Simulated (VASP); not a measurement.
# AgCl: restarted molecular dynamics, 2 variants

AgCl, Cmcm (no. 63), 8 atoms in the cell. PBE, molecular dynamics; PAW potentials Ag, Cl (PBE set).

| Restart from | Temperature at the end (K) | The same without a restart (K) | Potential energy at the end (eV/atom) | The same without a restart (eV/atom) | Electronic steps in the first step after the restart | Time (s) |
|---|---|---|---|---|---|---|
| CONTCAR with velocities, WAVECAR read | 1229.0 | 1229.0 | -2.51102 | -2.51102 | 4 | 90 |
| CONTCAR with velocities, no WAVECAR | 1229.0 | 1229.0 | -2.51102 | -2.51102 | 14 | 95 |

Limits: 120 fs of 8 atoms are too short for converged averages; the cell is only 3.7 Å across, so each atom moves in step with near copies of itself.

## Input of the first row

INCAR.step1:
```
  GGA = PE
  PREC = Normal
  ENCUT = 260
  EDIFF = 1E-6
  NELMIN = 4
  NELM = 60
  ALGO = Normal
  LREAL = Auto
  LASPH = True
  ISMEAR = 0
  SIGMA = 0.05
  ISYM = 0
  LWAVE = True
  LCHARG = False
  IBRION = 0
  NSW = 30
  POTIM = 2.0
  TEBEG = 1600
  ISIF = 2
  RANDOM_SEED = 397801 0 0
  MDALGO = 2
  SMASS = 0
  KPAR = 2
```

INCAR.step2, as INCAR.step1 but for:
```
- LWAVE = True
+ LWAVE = False
```

KPOINTS:
```
k-points
0
Gamma
  3 1 3
```

POSCAR.step1:
```
AgCl
1.0
    3.7418194060      0.0000000000      0.0000000000
    0.0000000000     11.1131904716      0.0000000000
    0.0000000000      0.0000000000      3.9240373500
Ag Cl
4 4
Direct
    0.5000000000      0.8965554000      0.2500000000
    0.0000000000      0.6034446000      0.7500000000
    0.0000000000      0.3965554000      0.2500000000
    0.5000000000      0.1034446000      0.7500000000
    0.0000000000      0.8654487300      0.7500000000
    0.5000000000      0.6345512700      0.2500000000
    0.5000000000      0.3654487300      0.7500000000
    0.0000000000      0.1345512700      0.2500000000
```

Commands (each step's output is kept before the next begins):
```
cat potpaw_PBE.64/Ag/POTCAR potpaw_PBE.64/Cl/POTCAR > POTCAR
cp INCAR.step1 INCAR
cp POSCAR.step1 POSCAR
mpirun -np 2 vasp_std > vasp.out
cp CONTCAR POSCAR
cp INCAR.step2 INCAR
mpirun -np 2 vasp_std > vasp.out
```

Changes of the last row against the first:
```
(step 1)
- LWAVE = True
+ LWAVE = False
```

VASP 6.6.1 took 90 s on 2 cores (Intel Xeon 6975P-C (Granite Rapids)), a shared host.
